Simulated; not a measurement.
## Equation of state of CoN

Space group Fm-3m (No. 225). a = 4.001 Å, b = 4.001 Å, c = 4.001 Å, α = 90.00°, β = 90.00°, γ = 90.00°
```json
{"atom": "Co", "site": "4a", "symmetry": "m-3m", "x": "0.0000", "y": "0.0000", "z": "0.0000"}
{"atom": "N", "site": "4b", "symmetry": "m-3m", "x": "0.5000", "y": "0.0000", "z": "0.0000"}
```

The runs use the primitive cell with vectors (0.000, 2.001, 2.001), (2.001, 0.000, 2.001), (2.001, 2.001, 0.000) Å, to which the k mesh refers.

The structure comes from a relaxation in the same program, started in the rocksalt type, and has space group Fm-3m. Whether it is a known phase or the ground state wasn't checked.

Other magnetic orders may lie lower; this is the state that the run reached.

Methods: DFT, PBE, all-electron LAPW, scalar-relativistic; DFT, PBE, PAW with the program's default frozen-core files, scalar-relativistic.

For LAPW: a Γ-centred 14×14×14 k mesh, Fermi–Dirac smearing of 0.08 eV, basis error target 1 meV/atom, spin-polarised from start moments Co1 2 μB. PAW takes a cutoff of 420 eV at this cell. The runs share mesh, smearing and spin set-up. Plane-wave (PAW) pressures include the program's estimate of the Pulay term.

The cell above is scaled evenly, with fractional coordinates and shape held.

Problem. Estimate the equilibrium volume and bulk modulus that LAPW (all electrons) gives for this fixed shape.

Solution. V0 = 8.01 Å³/atom, B0 = 298 GPa, B0′ = 4.7, from a third-order Birch–Murnaghan fit to these pressures:
| V/V(cell) | V (Å³/atom) | P, LAPW (GPa) | P, PAW (GPa) | moment, LAPW (μB) | free energy over the lowest listed, PAW (meV/atom) |
| --- | --- | --- | --- | --- | --- |
| 0.9600 | 7.687 | 13.30 | 13.43 | 0.05 | 12.9 |
| 0.9800 | 7.847 | 6.23 | 6.34 | 0.11 | 3.1 |
| 1.0000 | 8.008 | -0.08 | 0.01 | 0.15 | 0.0 |
| 1.0200 | 8.168 | -5.72 | -5.64 | 0.19 | 2.9 |
| 1.0400 | 8.328 | -10.73 | -10.67 | 0.23 | 11.1 |

PAW's V0 lies 0.03 % from the all-electron value and its B0 0.1 %. Symmetry fixes shape and coordinates here, so this is the relaxed modulus.

Timing: 10 timed runs behind this (inputs of 2 atoms) needed 12 s to 1.7 min of wall time each (median 54 s), on one thread (processor not recorded). The program was a development build.
